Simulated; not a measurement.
What DFT gives for ScAsO$_{4}$

```
O As Sc
1.0
    -3.38678    3.38678    2.98415
     3.38678   -3.38678    2.98415
     3.38678    3.38678   -2.98415
O As Sc
8 2 2
Direct
  0.53900 0.34500 0.19400
  0.09500 0.40100 0.30600
  0.15100 0.34500 0.80600
  0.09500 0.78900 0.69400
  0.21100 0.90500 0.30600
  0.65500 0.46100 0.80600
  0.59900 0.90500 0.69400
  0.65500 0.84900 0.19400
  0.50000 0.50000 0.00000
  0.25000 0.75000 0.50000
  0.00000 0.00000 0.00000
  0.75000 0.25000 0.50000
```

The numbers come from plane-wave PAW DFT: r2SCAN, no spin polarisation, 500 eV, 6×6×6 Γ-centred k points, fermi-dirac occupations (width 0.0705 eV). Nothing was relaxed.

Task: What is the band gap?

Result: The gap is 4.82 eV, direct at the points sampled. A semilocal functional usually gives too small a gap.

Task: Which atom feels the largest force, and which way?

Result: The largest is on O1 (and as large on other atoms): 4.05 eV/Å, components (0.00, 2.55, -3.15). It makes 164° with the line to a nearest neighbour, As9 at 1.61 Å, pointing away from it.

Task: What is the character of the valence top and the conduction bottom?

Result: Within 0.7 eV of the edges, the states project mainly on O p (97 %) below the gap and on Sc d (86 %) above it.

Task: Which element gives electrons and which takes them?

Result: Bader charges in e: Sc +2.22, As +3.06, O -1.32. In the mean As gives up most and O takes most.

Task: What do density and ELF say about some of the short contacts?

Result: O–As at 1.61 Å: least valence density 1.71 e/Å³ and ELF 0.68 there, a shared, covalent-like contact. Sc–O at 2.15 Å: least valence density 0.40 e/Å³ and ELF 0.11 there. Both are smooth PAW fields, read partly inside the augmentation spheres.

Origin: a known structure type with other elements, at an estimated volume, so it need not be a known compound. Caveats: atoms or cell far from equilibrium.

The run behind this (12 atoms in its input) needed 4.1 min (wall time) on one thread (processor not recorded). The program was a development build.
